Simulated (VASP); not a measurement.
Be3C:

```
Be C
1.0
    -1.55679    1.55679    3.41241
     1.55679   -1.55679    3.41241
     1.55679    1.55679   -3.41241
Be C
3 1
Direct
  0.75000 0.25000 0.50000
  0.25000 0.75000 0.50000
  0.50000 0.50000 0.00000
  0.00000 0.00000 0.00000
```

The cell was built by a generator and needn't be a form met in nature.

```yaml
Program: VASP 6.6.1
Task: relaxation of cell and atoms
Functional: r2SCAN
Potentials_or_basis: VASP PAW PBE potentials, release 64 (Be, C)
Cutoff: 600 eV
k_mesh: 12 × 12 × 12
Occupations: gaussian, width 0.05 eV
Spin: no spin polarisation
```

At the start: pressure -19.6 GPa; volume 8.27 Å³/atom.

Question: How do energy, volume and symmetry change on relaxing?

Answer: Over 7 steps the energy falls by 89.2 meV/atom and the volume is 6.96 Å³/atom (-15.8 %); space group I4/mmm (No. 139, to 0.05 Å).

Step by step:
| step | energy change (eV) | largest force (eV/Å) | pressure (GPa) | volume (Å³) |
| --- | --- | --- | --- | --- |
| 1 | 0.0000 | 0.0000 | -19.59 | 33.08 |
| 2 | -0.3503 | 0.0000 | -2.72 | 28.47 |
| 3 | -0.3545 | 0.0000 | -0.19 | 28.00 |
| 4 | -0.3544 | 0.0000 | 0.35 | 27.91 |
| 5 | -0.3566 | 0.0000 | 0.37 | 27.87 |
| 6 | -0.3568 | 0.0000 | 0.38 | 27.85 |
| 7 | -0.3568 | 0.0000 | 0.38 | 27.86 |

Final structure:
```yaml
crystal:
  lattice:
    - [-1.47423, 1.47423, 3.20438]
    - [1.47423, -1.47423, 3.20438]
    - [1.47423, 1.47423, -3.20438]
  atoms:
    - { symbol: Be, position: [0.75000, 0.25000, 0.50000] }
    - { symbol: Be, position: [0.25000, 0.75000, 0.50000] }
    - { symbol: Be, position: [0.50000, 0.50000, 0.00000] }
    - { symbol: C, position: [0.00000, 0.00000, 0.00000] }
```

Caveat: the volume moved by over 15 % at a fixed basis, so the end points are rough; the PAW data sets were made with another functional, which shifts forces and pressure a little.

Cost: the r2SCAN cell relaxation behind this (4 atoms in its input) took 24 min on one MPI rank of AMD EPYC 7R43 (Zen 3). Launch command: `mpirun -np 1 vasp_std > vasp.out`. The host was shared, so the time is rough.
